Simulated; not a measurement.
Theory: DFT PBE, scalar-relativistic, plane waves, PAW. All cells share a 420 eV cutoff and Γ-centred k meshes spaced at most about 0.3 Å⁻¹ (about 0.25 or finer for metals, 2π included). No spin polarisation.

All energies are static (0 K, no zero-point motion).

Compare these two cells of Si3BTe2, each relaxed at this level.

1. Space group P-4m2 (No. 115), tetragonal, a = 3.349 Å, c = 10.405 Å. Si on a site of symmetry -4m2 has 4 B at 2.37 Å and 4 Si at 2.40 Å; Si on a site of symmetry 2mm has 2 B at 2.40 Å, 2 Si at 2.40 Å and 4 Te at 2.89 Å; B has 8 Si at 2.37–2.40 Å; around Te lie 4 Si at 2.89 Å.

2. Space group P4/mmm (No. 123), tetragonal, a = 2.991 Å, c = 13.384 Å. Si on a site of symmetry 4mm is surrounded by 1 Si at 2.35 Å, 4 B at 2.42 Å and 4 Si at 2.99 Å; Si on a site of symmetry 4/mmm is surrounded by 4 Si at 2.99 Å and 8 Te at 3.17 Å; around B lie 8 Si at 2.42 Å and 4 B at 2.99 Å; around Te lie 4 Te at 2.99 Å and 4 Si at 3.17 Å.

Question: Which would you expect to be lower, and how large is the difference?

Answer: Cell 1 is lower, by 0.32 eV/atom. Cell 1 has space group P-4m2 (No. 115), 19.5 Å³/atom and no gap on its mesh; cell 2 has space group P4/mmm (No. 123), 20.0 Å³/atom and no gap. Counting all near atoms (for each partner element, those within 1.25 times its shortest distance or 1.15 times the sum of covalent radii, where it is the nearest in units of that sum or under 1.3; a plus sign parts groups by distance over the sum of covalent radii; the shortest distance is added where it exceeds 1.18 times the sum of covalent radii; a slash parts the counts of unlike sites), cell 1 has Si 8, B 8 from 2.4 Å, Te 8 and cell 2 has Si 1+4/8 from 3.2 Å, B 8 from 2.4 Å, Te 4+4+4. Cell 1 holds Si–Si nets (shortest 2.40 Å); cell 2 holds Si–Si pairs (shortest 2.35 Å) and Te–Te nets (shortest 2.99 Å). Even the lower one lies +0.50 eV/atom against the reference forms of the elements (uncorrected), so neither is stable at this level. Both come from invented guesses. Shaken at random and relaxed again, cell 1 falls into a cell with space group Pmm2 (No. 25), 0.45 eV/atom lower and the lowest form computed, so it is a saddle point or a shallow minimum.

No dispersion correction is applied, so the spacing and binding between layers, chains or molecules are poorly described (P-4m2, P4/mmm), and this can change margins and order among such cells. These runs have no spin–orbit coupling, which can matter for Te. In P-4m2, P4/mmm an odd number of electrons in the primitive cell allows no gap without spin; a larger cell or a magnetic state could open one. Cells without such a test can be saddle points. Some candidate types were left out of the draw beforehand, so a known form may be missing.
